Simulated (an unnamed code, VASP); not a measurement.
**B9N10 in VASP and in the unnamed code**

```
CELL_PARAMETERS angstrom
7.53000 0.00000 0.00000
-3.76500 6.52117 0.00000
0.00000 0.00000 12.00000
ATOMIC_POSITIONS crystal
B 0.99979 0.00094 0.08126
B 0.00455 0.33109 0.08293
B 0.00455 0.67554 0.08293
B 0.33373 0.00162 0.07831
B 0.33372 0.33419 0.07831
B 0.33338 0.66773 0.07467
B 0.66379 0.00031 0.08148
B 0.65733 0.32971 0.11098
B 0.66379 0.66556 0.08149
N 0.22080 0.11144 0.07995
N 0.22212 0.44507 0.07392
N 0.22213 0.77914 0.07392
N 0.55215 0.10798 0.08427
N 0.55214 0.44625 0.08427
N 0.55448 0.77828 0.07597
N 0.88816 0.11181 0.08305
N 0.89548 0.44878 0.09593
N 0.88816 0.77843 0.08305
N 0.79797 0.40003 0.21082
```

Alike in both runs: functional PBEsol; k mesh 2 × 2 × 1; occupations gaussian, width 0.02 eV; collinear spin.

The unnamed code relaxed the structure, and its values are those at the end. VASP's run is a single point on that final structure, the one shown.

|  | VASP | unnamed code |
| --- | --- | --- |
| version | VASP 6.6.1 | unnamed code |
| potentials or method | VASP PAW PBE potentials, release 64 (B, N) | scalar-relativistic, plane waves, PAW |
| plane-wave cutoff (eV) | 520 | 420 |
| valence electrons in the cell | 77 | 77 |

VASP gave:

- rms of the force components (eV/Å): 0.027
- net moment per atom (μB): 0.05
- size of the moment on the site where the two differ most (μB): 0.59

Question: What did the unnamed code give for the same quantities?

Answer: rms of the force components (eV/Å): 0.004; net moment per atom (μB): 0.05; size of the moment on the site where the two differ most (μB): 0.48.

Site moments also hang on the region over which each program counts them. With one functional, cell and mesh, what is left measures potentials, basis and numerics.

Caveats: the k mesh is coarse (spacing up to 0.48 Å⁻¹), so the values aren't converged; the PAW data sets were made with another functional, which shifts forces and pressure a little (VASP).

Run times:

- unnamed code: 61 s of wall time on 2 threads of an Arm Neoverse V1, started by `dft run input.yaml --threads 2 --pin off --max-ram 5120MiB --backend cpu --events-out ev --progress --plain --runs-dir out`.

Each time is that of a single run on a shared host, so it is rough. The unnamed code's time covers its whole relaxation, of 7 steps. The unnamed code was a development build.
